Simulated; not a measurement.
# Polymorphs of TiNb₃B

The calculation used an electronic-structure code, DFT PBE, scalar-relativistic, plane waves, PAW. All cells share a 420 eV cutoff and Γ-centred k meshes spaced at most about 0.3 Å⁻¹ (about 0.25 or finer for metals, 2π included). No spin polarisation.

Formation energies are uncorrected and refer to the elements' standard structures at the same level.

Temperature and zero-point effects are left out. Only the structures computed here compete, so a lower one can exist.

Invented guesses were relaxed alike, and ends that match in structure were merged. ΔE counts from the first row. Coordination counts Nb or Ti atoms around B (for each partner element, those within 1.25 times its shortest distance or 1.15 times the sum of covalent radii, where it is the nearest in units of that sum or under 1.3; the shortest distance is added where it is long for a bond). The ends were matched against large subsets of the Crystallography Open Database and the Materials Project, so a missing match doesn't prove that a structure is unreported.

```tsv
#	reached from	type and space group	atoms	Å³/atom	coordination	ΔE (meV/atom)	gap on mesh (eV)	in databases
1	CsAuBr3 type (Pm-3m)	antiperovskite, Pm-3m (No. 221)	5	17.0	B 6	0	0.00	no match
2	random cell	P6/mmm (No. 191)	5	20.9	B 2	1535	0.00	no match
3	Yb3SnO type (Pm-3m)	antiperovskite, Pm-3m (No. 221)	5	19.3	B 12 from 3.2 Å	1872	0.00	no match
```

The lowest: Space group Pm-3m (No. 221), cubic, a = 4.394 Å. Ti has 12 Nb at 3.11 Å; around Nb lie 2 B at 2.20 Å, 4 Ti at 3.11 Å and 8 Nb at 3.11 Å; B has 6 Nb at 2.20 Å. Its energy over the elements is +0.06 eV/atom. The separate elements lie lower, so it is unstable against them. An observed structure of this formula, if there is one, may be missing.

```cif
data_structure
_symmetry_space_group_name_H-M 'P 1'
_symmetry_Int_Tables_number 1
_cell_length_a 4.3940
_cell_length_b 4.3940
_cell_length_c 4.3940
_cell_angle_alpha 90.000
_cell_angle_beta 90.000
_cell_angle_gamma 90.000
_cell_volume 84.83
loop_
_atom_site_label
_atom_site_type_symbol
_atom_site_fract_x
_atom_site_fract_y
_atom_site_fract_z
_atom_site_occupancy
Ti1 Ti 0.50000 0.50000 0.50000 1
Nb1 Nb 0.00000 0.00000 0.50000 1
Nb2 Nb 0.50000 0.00000 0.00000 1
Nb3 Nb 0.00000 0.50000 0.00000 1
B1 B 0.00000 0.00000 0.00000 1
```

The second: Space group P6/mmm (No. 191), hexagonal, a = 5.429 Å, c = 4.101 Å. Ti is surrounded by 2 B at 2.05 Å and 6 Nb at 2.71 Å; Nb has 4 Nb at 2.71 Å and 2 Ti at 2.71 Å; B is surrounded by 2 Ti at 2.05 Å. Counting Nb or Ti atoms around B, the first has B 6 and the second has B 2. Cells relaxed within their symmetry can be saddle points.

```xyz
5
Lattice="5.4288 0.0000 0.0000 -2.7144 4.7015 0.0000 0.0000 0.0000 4.1006" Properties=species:S:1:pos:R:3 pbc="T T T"
Ti    0.0000    0.0000    2.0503
Nb    2.7144    0.0000    2.0503
Nb   -1.3572    2.3508    2.0503
Nb    1.3572    2.3508    2.0503
B     0.0000    0.0000    0.0000
```

Some structure types and database cells were kept out of the candidates from the start, so a known form may be missing.
